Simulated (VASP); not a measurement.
Here is a VASP 6.6.1 calculation.

The input INCAR:

```
  PREC = Accurate
  ENCUT = 600
  EDIFF = 1E-6
  ISMEAR = 1
  SIGMA = 0.2
  LREAL = False
  LASPH = True
  NELM = 80
  ALGO = Fast
  ISIF = 3
  LWAVE = False
  LCHARG = False
  GGA = PE
  IBRION = 2
  NSW = 40
  EDIFFG = -0.01
  KPAR = 8
```

KPOINTS

```
Automatic mesh
0
Gamma
  5 5 5
```

Contents of POSCAR:

```
Ta13N16
1.0
   -4.4000000000      4.4000000000      4.4000000000
    4.4000000000     -4.4000000000      4.4000000000
    4.4000000000      4.4000000000     -4.4000000000
Ta N
13 16
Direct
    0.0000000000      0.2500000000      0.7500000000
    0.0000000000      0.5000000000      0.5000000000
    0.0000000000      0.7500000000      0.2500000000
    0.0000000000      0.0000000000      0.0000000000
    0.2500000000      0.5000000000      0.2500000000
    0.5000000000      0.7500000000      0.7500000000
    0.5000000000      0.0000000000      0.5000000000
    0.5000000000      0.2500000000      0.2500000000
    0.7500000000      0.5000000000      0.7500000000
    0.5000000000      0.5000000000      0.0000000000
    0.7500000000      0.7500000000      0.5000000000
    0.7500000000      0.0000000000      0.2500000000
    0.7500000000      0.2500000000      0.0000000000
    0.5000000000      0.7500000000      0.2500000000
    0.5000000000      0.0000000000      0.0000000000
    0.5000000000      0.2500000000      0.7500000000
    0.7500000000      0.5000000000      0.2500000000
    0.5000000000      0.5000000000      0.5000000000
    0.7500000000      0.7500000000      0.0000000000
    0.7500000000      0.0000000000      0.7500000000
    0.0000000000      0.2500000000      0.2500000000
    0.7500000000      0.2500000000      0.5000000000
    0.0000000000      0.5000000000      0.0000000000
    0.0000000000      0.7500000000      0.7500000000
    0.2500000000      0.0000000000      0.2500000000
    0.0000000000      0.0000000000      0.5000000000
    0.2500000000      0.2500000000      0.0000000000
    0.2500000000      0.5000000000      0.7500000000
    0.2500000000      0.7500000000      0.5000000000
```

Potentials or basis: VASP PAW PBE potentials, release 64 (Ta_pv, N).

Command:

```bash
$ cat potpaw_PBE.64/Ta_pv/POTCAR potpaw_PBE.64/N/POTCAR > POTCAR
$ mpirun -np 8 vasp_std > vasp.out
```

**Question.** What does it give for the relaxed cell?

**Answer.** a = 7.547 Å, b = 7.515 Å, c = 7.515 Å, α = 110.25°, β = 109.00°, γ = 109.00°.

**Question.** Estimate the relaxed volume.

**Answer.** 11.33 Å³/atom.

**Question.** Predict the band gap on the k mesh.

**Answer.** None (metal or under the smearing width).

Final structure:
```xyz
29
Lattice="-4.2967 4.3868 4.3868 4.2967 -4.3593 4.3593 4.2967 4.3593 -4.3593" Properties=species:S:1:pos:R:3 pbc="T T T"
Ta    4.2043    2.2362   -2.0851
Ta    4.3892    0.0946    0.0566
Ta    4.3892   -2.1231    2.2742
Ta    4.2043   -4.2648    4.4159
Ta    2.1484    0.0069    2.1865
Ta    4.3892    2.1369    2.0988
Ta    0.0924    4.2785   -0.0428
Ta   -0.0924    2.1369    2.0988
Ta    2.1484    4.3799    2.2003
Ta    4.2043    4.2785   -0.0428
Ta    2.1484    2.2225    4.4021
Ta   -2.1484    4.3799    2.2003
Ta    2.1484    6.5374   -0.0016
N     2.1484    0.0230    4.3646
N     2.1484   -2.1477    6.5356
N     2.1484    4.3559    0.0320
N     0.0000    2.2003    4.3799
N     2.1484    2.1849    2.2027
N     0.0000    0.0206    6.5596
N     0.0000    6.5596    0.0206
N    -2.1484    4.3775    4.3953
N     0.0000    4.3799    2.2003
N    -2.1484    2.2156    6.5572
N     2.1484    4.4040    4.3686
N     0.0000    2.1865    0.0069
N    -2.1484    6.5483    2.2243
N     4.2161    4.3662   -2.1728
N     4.2967    2.1865    0.0069
N     4.3774    0.0069    2.1865
```

The run has no spin-orbit coupling, so splittings on Ta are missing.

Run time: the PBE cell relaxation behind this (29 atoms in its input) took 2.1 h on 8 MPI ranks of Intel Xeon Platinum 8259CL (Skylake/Cascade Lake). The host was shared with other jobs, which can slow a run.
